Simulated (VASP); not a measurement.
# NdN in VASP: the effect of functional

Crystal: NdN.

```
CELL_PARAMETERS angstrom
0.00000 2.56600 2.56600
2.56600 0.00000 2.56600
2.56600 2.56600 0.00000
ATOMIC_POSITIONS crystal
Nd 0.50000 0.50000 0.50000
N 0.00000 0.00000 0.00000
```

The cell comes from a database or a generator and needn't be the stable form of this composition.

Alike in all runs:

| Item | Value |
| --- | --- |
| Program | VASP 6.6.1 |
| Task | band structure |
| Potentials or basis | VASP PAW PBE potentials, release 64 (Nd, N) |
| Cutoff | 520 eV |
| k mesh | 7 × 7 × 7 |
| Occupations | fermi-dirac, width 0.05 eV |
| Spin | collinear spin, ferromagnetic start |
| Starting moments | [3.0, 0.0] μB |

```tsv
functional	pressure (GPa)
LDA	?
PBE	-2.5
PBEsol	-9.0
RPBE	0.8
revPBE	-0.1
BLYP	3.8
AM05	-11.0
PW91	-2.4
r2SCAN	-1.8
SCAN	-2.6
TPSS	-2.4
```

Q: What does the run with functional LDA give?

A: Pressure -14.3 GPa.

Caveats: the magnetic or orbital state may not be the lowest; the PAW data sets were made with another functional, which shifts forces and pressure a little (some runs).

Timing: 11 timed runs behind this (inputs of 2 atoms) took 2.5 to 9.7 min of wall time each (median 3.2 min), on one MPI rank of Intel Xeon Platinum 8375C (Ice Lake). For example: AM05 band structure, 2.5 min; r2SCAN band structure, 9.7 min. This isn't a like-for-like benchmark. The hosts were shared, so the times are rough.
